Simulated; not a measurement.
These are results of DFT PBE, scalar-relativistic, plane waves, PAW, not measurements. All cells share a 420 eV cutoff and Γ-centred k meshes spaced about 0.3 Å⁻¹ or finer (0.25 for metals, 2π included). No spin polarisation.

Structures of BaGa₂S₂, relaxed with PBE:

A.

Space group Cmmm (No. 65). a = 4.977 Å, b = 7.780 Å, c = 7.438 Å, α = 90.00°, β = 90.00°, γ = 90.00°
```tsv
atom	site	symmetry	x	y	z
Ba	2d	mmm	0.0000	0.0000	0.5000
Ga	4i	m2m	0.5000	0.2013	0.0000
S	4l	mm2	0.5000	0.0000	0.7434
```

B.

Space group P6_3/mmc (No. 194). a = 4.239 Å, b = 4.239 Å, c = 20.778 Å, α = 90.00°, β = 90.00°, γ = 120.00°
```
atom  site  symmetry       x       y       z
  Ba    2a      -3m. 0.0000  0.0000  0.0000
  Ga    4f       3m. 0.6667  0.3333  0.1629
   S    4f       3m. 0.3333  0.6667  0.0941
```

With PBE the energies per atom relative to A are: B +78 meV.

Question: Does r2SCAN, as single points on these cells at 500 eV, keep the order?

Answer: The order stays A < B.

| cell | group | coarse PBE screen (meV/atom, to 10) | PBE, fine mesh (meV/atom) | r2SCAN at the PBE cell (meV/atom) | r2SCAN pressure (GPa) | gap PBE (eV) | gap r2SCAN (eV) |
| --- | --- | --- | --- | --- | --- | --- | --- |
| A | Cmmm | 0 | 0 | 0 | -1.1 | 0.00 | 0.00 |
| B | P6_3/mmc | 90 | 78 | 162 | -0.5 | 1.36 | 1.62 |

Energies count from A, gaps are read on the mesh, and pressure is positive in compression.

No dispersion correction is applied, so the spacing and binding between layers, chains or molecules are poorly described (P6_3/mmc), and this can change margins and order among such cells. Kohn–Sham gaps at this level usually fall short of measured ones. The zero gap of Cmmm may come from the functional, which often closes small gaps, or the cell may be a true semimetal. Cells relaxed within their symmetry can be saddle points.

Wall time of the runs with 5 to 10 atoms in the input, where recorded: r2SCAN single point (2 runs), 96 s to 2.1 min each; PBE cell relaxation (2 runs), 3.6 to 5.3 min each. They ran on one thread of Intel Xeon at 2.5 GHz (Skylake/Cascade Lake). Launch command: `dft run input.yaml --threads 1 --pin off --max-ram 2560MiB --backend cpu --events-out ev --progress --plain --runs-dir out`. This isn't a like-for-like benchmark. The hosts were shared with other jobs. The program was a development build.
